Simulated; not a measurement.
Relaxing Zr3B

These are results of DFT r2SCAN, scalar-relativistic, plane waves, PAW, not measurements. Cutoff 500 eV, Γ-centred k mesh, Gaussian smearing, no spin polarisation in the final step.

The start puts Zr3B on the Na3As structure type (P6_3/mmc, No. 194), with B in place of As, Zr in place of Na, at a guessed volume.

```
CELL_PARAMETERS angstrom
4.38736 0.00000 0.00000
-2.19368 3.79956 0.00000
0.00000 0.00000 7.66482
ATOMIC_POSITIONS crystal
Zr 0.00000 0.00000 0.25000
Zr 0.00000 0.00000 0.75000
Zr 0.33333 0.66667 0.58330
Zr 0.66667 0.33333 0.08330
Zr 0.33333 0.66667 0.91670
Zr 0.66667 0.33333 0.41670
B 0.33333 0.66667 0.25000
B 0.66667 0.33333 0.75000
```

Cell and atoms relax at zero pressure; the relaxation can't lower the symmetry of the start. After a coarse first stage the cell is made exact in the group found at 0.06 Å.

The zero of energy is the elements' standard structures at the same level; no fitted shifts are applied.

Q: Which crystal results?

A: It keeps P6_3/mmc (No. 194). The result has the Na3As structure. Conventional cell: a = 4.517 Å, c = 8.137 Å. Around Zr on Wyckoff site b (2 atoms of the primitive cell) lie 3 B at 2.61 Å and 6 Zr at 3.00 Å; Zr on Wyckoff site f (4 atoms of the primitive cell) has 1 B at 2.59 Å, 7 Zr at 2.84–3.00 Å and 3 B at 3.00 Å; around B lie 5 Zr at 2.59–2.61 Å and 6 Zr at 3.00 Å.

Space group P6_3/mmc (No. 194). a = 4.517 Å, b = 4.517 Å, c = 8.137 Å, α = 90.00°, β = 90.00°, γ = 120.00°
```csv
atom,site,symmetry,x,y,z
Zr,2b,-6m2,0.0000,0.0000,0.2500
Zr,4f,3m.,0.3333,0.6667,0.5685
B,2c,-6m2,0.3333,0.6667,0.2500
```

Q: What are its volume, energy, density and gap?

A: The volume per atom is 17.97 Å³, the density is 6.57 g/cm³ and the energy over the elements is 0.12 eV/atom. The gap on the 9×9×6 mesh is 0 eV (a metal).

The final run used a 9×9×6 mesh on its 8-atom cell and 0.10 eV smearing. The k mesh leaves about 4 meV/atom of noise in metals. A structure relaxed within its symmetry needn't be a true minimum. The steps took about 10 core-minutes in all.